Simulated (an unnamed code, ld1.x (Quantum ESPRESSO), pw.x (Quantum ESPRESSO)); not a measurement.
**What a changed setting does to a pw.x run (fcc Au)**

Potential: norm-conserving Troullier–Martins (Kleinman–Bylander form), ld1.x (Quantum ESPRESSO) 7.5, PBEsol; core [Xe] 4f14, reference 5d10 6s1 6p0; waves: 6s (bound): rc 2.30 bohr; 6p (bound, empty): rc 2.70 bohr; 5d (bound): rc 1.40 bohr; local part: all-electron potential smoothed inside 2.35 bohr (lloc = -1); core correction: a·sin(br)/r model core, default radius (core density twice the valence density).

The reference run (k-mesh 14³, cutoffs 100/400 Ry, Fermi–Dirac 0.01 Ry, mixing_beta 0.4, conv_thr 1e-9, no spin) gives 0.00 GPa at 17.095 Å³/atom, where all-electron LAPW gives -0.81 GPa. This run, with its own iteration cap, changes nspin = 2 with starting_magnetization to -0.3.

```
&control
  calculation='scf', prefix='x', pseudo_dir='./', outdir='./tmp', tstress=.true., disk_io='none'
/
&system
  ibrav=0, nat=1, ntyp=1, ecutwfc=100, ecutrho=400, nbnd=13,
  occupations='smearing', smearing='fd', degauss=0.01, nspin=2, starting_magnetization(1)=-0.3
/
&electrons
  conv_thr=1e-09, mixing_beta=0.4, electron_maxstep=50
/
ATOMIC_SPECIES
Au 1.0 Au.UPF
CELL_PARAMETERS angstrom
  0.00000000 2.04462203 2.04462203
  2.04462203 0.00000000 2.04462203
  2.04462203 2.04462203 0.00000000
ATOMIC_POSITIONS crystal
Au 0.0000 0.0000 0.0000
K_POINTS automatic
14 14 14 0 0 0
```

```bash
pw.x < Au.scf.in > Au.scf.out
```

Q: How does the run end?

A: It converges in 8 iterations; the free energy moves by +0.0 meV/atom and the pressure by -0.02 GPa. The result is that of the reference run.

```
Message from routine setup:
     using ibrav=0 with symmetry is DISCOURAGED, use correct ibrav instead
     lattice parameter (alat)  =       5.4642  a.u.
     unit-cell volume          =     115.3628 (a.u.)^3
     number of electrons       =        11.00
     number of Kohn-Sham states=           13
     kinetic-energy cutoff     =     100.0000  Ry
     charge density cutoff     =     400.0000  Ry
     scf convergence threshold =      1.0E-09
     Exchange-correlation= PBESOL
     atomic species   magnetization
     number of k points=   104  Fermi-Dirac smearing, width (Ry)=  0.0100
     iteration #  1     ecut=   100.00 Ry     beta= 0.40
     total energy              =     -92.41359149 Ry
     estimated scf accuracy    <       0.14578581 Ry
     total magnetization       =    -0.28 Bohr mag/cell
     absolute magnetization    =     0.28 Bohr mag/cell
     iteration #  2     ecut=   100.00 Ry     beta= 0.40
     total energy              =     -92.45767451 Ry
     estimated scf accuracy    <       0.02716553 Ry
     total magnetization       =    -0.15 Bohr mag/cell
     absolute magnetization    =     0.15 Bohr mag/cell
     iteration #  3     ecut=   100.00 Ry     beta= 0.40
     total energy              =     -92.46894414 Ry
     estimated scf accuracy    <       0.00752125 Ry
     total magnetization       =    -0.09 Bohr mag/cell
     absolute magnetization    =     0.09 Bohr mag/cell
     iteration #  4     ecut=   100.00 Ry     beta= 0.40
     total energy              =     -92.46992228 Ry
     estimated scf accuracy    <       0.00000439 Ry
     total magnetization       =    -0.00 Bohr mag/cell
     absolute magnetization    =     0.00 Bohr mag/cell
     iteration #  5     ecut=   100.00 Ry     beta= 0.40
     total energy              =     -92.46992460 Ry
     estimated scf accuracy    <       0.00000198 Ry
     total magnetization       =    -0.00 Bohr mag/cell
     absolute magnetization    =     0.00 Bohr mag/cell
     iteration #  6     ecut=   100.00 Ry     beta= 0.40
     total energy              =     -92.46992512 Ry
     estimated scf accuracy    <       0.00000037 Ry
     total magnetization       =     0.00 Bohr mag/cell
     absolute magnetization    =     0.00 Bohr mag/cell
     iteration #  7     ecut=   100.00 Ry     beta= 0.40
     total energy              =     -92.46992512 Ry
     estimated scf accuracy    <       0.00000008 Ry
     total magnetization       =     0.00 Bohr mag/cell
     absolute magnetization    =     0.00 Bohr mag/cell
     iteration #  8     ecut=   100.00 Ry     beta= 0.40
     the Fermi energy is    15.6458 ev
!    total energy              =     -92.46992514 Ry
     estimated scf accuracy    <          8.1E-10 Ry
     smearing contrib. (-TS)   =      -0.00139059 Ry
     The total energy is F=E-TS. E is the sum of the following terms:
     one-electron contribution =      11.37652159 Ry
     hartree contribution      =       7.47745183 Ry
     xc contribution           =     -39.53155022 Ry
     ewald contribution        =     -71.79095774 Ry
     total magnetization       =     0.00 Bohr mag/cell
     absolute magnetization    =     0.00 Bohr mag/cell
     convergence has been achieved in   8 iterations
          total   stress  (Ry/bohr**3)                   (kbar)     P=       -0.21
     Message from routine punch:
     Nothing written, as per user request (disk_io='none')
```

The run took about 43 s on one core of a shared host (Intel(R) Xeon(R) Platinum 8488C, 96 threads, 744 GiB, load 48).
